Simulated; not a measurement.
# Nb started on a Sr site next to a Ti vacancy in cubic perovskite SrTiO3, 39 atoms, charge −1

All numbers come from an electronic-structure code (PAW, plane waves, no spin–orbit coupling) at the single k point (¼, ¼, ¼) without its symmetry partners. The atoms were relaxed with PBEsol in a fixed cell; other functionals are single points on those atoms unless said otherwise. The valence top and gap of the host come from its small cell on a dense mesh, with the band extrema sought between the mesh points, lined up by the mean potential, PBEsol gap 1.85 eV, r²SCAN gap 2.29 eV. The charge correction uses an assumed dielectric constant of 300.

Cell: a = 7.783 Å, b = 7.783 Å, c = 7.783 Å, α = 90.00°, β = 90.00°, γ = 90.00°.

Nearest atoms after relaxation, from the placed atom (for vacancies from the middle of the vacant sites): O at 1.82 Å, O at 1.84 Å, O at 1.93 Å, O at 2.06 Å, O at 2.16 Å, O at 2.96 Å, Ti at 3.03 Å, Ti at 3.14 Å.

Chemical potentials μ are those of reference phases of the elements at zero temperature by the same functional (the usual solids, diamond for C, grey Sn, and the molecules H2, N2, O2, F2, Cl2, Br2 and S8).

| functional | E(defect) − E(host) − Σ nμ + q·E_VBM (eV) | monopole (eV) | alignment (eV) | formation energy at E_F = VBM (eV) | moment (μB) | wall time, shared host |
| --- | --- | --- | --- | --- | --- | --- |
| PBEsol | 9.61 | 0.01 | 0.44 | 10.06 | 0 (no spin) | 80 s on 8 threads of Platinum 8259CL (relaxation) |
| r²SCAN | 10.49 | 0.01 | 0.45 | 10.95 | 0 (no spin) | 20 s on 8 threads of Platinum 8259CL |

Q: How does the monopole term follow by hand for this cubic cell?

A: q²·α·e²/(4πε₀)/(2εL) with the Madelung constant α = 2.837 and e²/4πε₀ = 14.40 eV·Å: 1 × 2.837 × 14.40 / (2 × 300 × 7.783) = 0.01 eV.

All elements are taken at their own reference at once; growth conditions shift these energies, within the limits that competing phases set.

The ideal cubic host may itself distort, and that gain is in these energies.

The runs had no spin; a d shell or close levels can favour a state with a moment.

One k point and a cell of this size can leave errors of several tenths of an eV in such numbers.

Hardware for the timed runs behind this: 8 threads of Arm Neoverse V2 or Intel Xeon Platinum 8259CL, plus one NVIDIA GB300 GPU for 3 of the runs. The machines were shared, and the program was a development build.
